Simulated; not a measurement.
The elements of this relaxed trial crystal are hidden behind letters.

```
lattice vectors (Å)
   2.8247    0.0000    0.0000
   0.0000    2.8247    0.0000
   0.0000    0.0000    9.4309
fractional positions
X 0.5000 0.5000 0.2148
X 0.5000 0.5000 0.5000
X 0.5000 0.5000 0.7852
Z 0.0000 0.0000 0.0000
Q 0.0000 0.0000 0.3450
Q 0.0000 0.0000 0.6550
```

The calculation used DFT PBE, scalar-relativistic, plane waves, PAW. Settings of the last relaxation (6-atom cell): 420 eV, 14×14×4 k points, Gaussian smearing of 0.10 eV, no spin polarisation.

| Property | Result |
| --- | --- |
| Space group | P4/mmm (No. 123) |
| Conventional cell | a = 2.825 Å, c = 9.431 Å |
| Volume per atom | 12.54 Å³ |
| Density | 13.13 g/cm³ |
| Formation energy | +0.17 eV/atom |
| Gap on the 14×14×4 mesh of the 6-atom cell | 0 eV (a metal) |

Energies are uncorrected and count from the elements' standard states at the same level.

Question: X is a d-block element of period 6, Z is a p-block element of period 3 and Q is a p-block element of period 2. Which elements are they?

Answer: X = Ta, Z = Si, Q = C, so the formula is Ta3SiC2. Density times volume gives a mean mass of 13.13 × 12.54/1.6605 = 99.2 u per atom, and this set has 99.2 u. Ta on a site of symmetry 4mm is surrounded by 4 C at 2.34 Å, 5 Ta at 2.69–2.82 Å and 4 Si at 2.84 Å; Si has 4 Si at 2.82 Å, 8 Ta at 2.84 Å and 2 C at 3.25 Å; C has 8 Ta at 2.34–2.47 Å, 5 C at 2.82–2.92 Å and 1 Si at 3.25 Å; 1 more site not described. Other sets within the hints have nearly the same mass, so mass alone doesn't settle it; this one was computed.

These runs have no spin–orbit coupling, which can matter for Ta. The cell is a metal run without spin; a magnetic state may lie lower. Symmetry constrained the relaxation, so the result can be a saddle point. Another cell of Ta3SiC2 relaxed alike, in P-3m1, lies 0.61 eV/atom lower, so this cell isn't the stable form at this level.

Wall time of the runs with 6 atoms in the input, where recorded: PBE single point, 2.9 s; PBE cell relaxation (3 runs), 20 to 77 s each. They ran on one thread of Arm Neoverse V2. Launch command: `dft run input.yaml --threads 1 --pin off --max-ram 2560MiB --backend cpu --events-out ev --progress --plain --runs-dir out`. The times give a sense of scale, and aren't a controlled comparison. The hosts were shared, so the times are rough. The program was a development build.
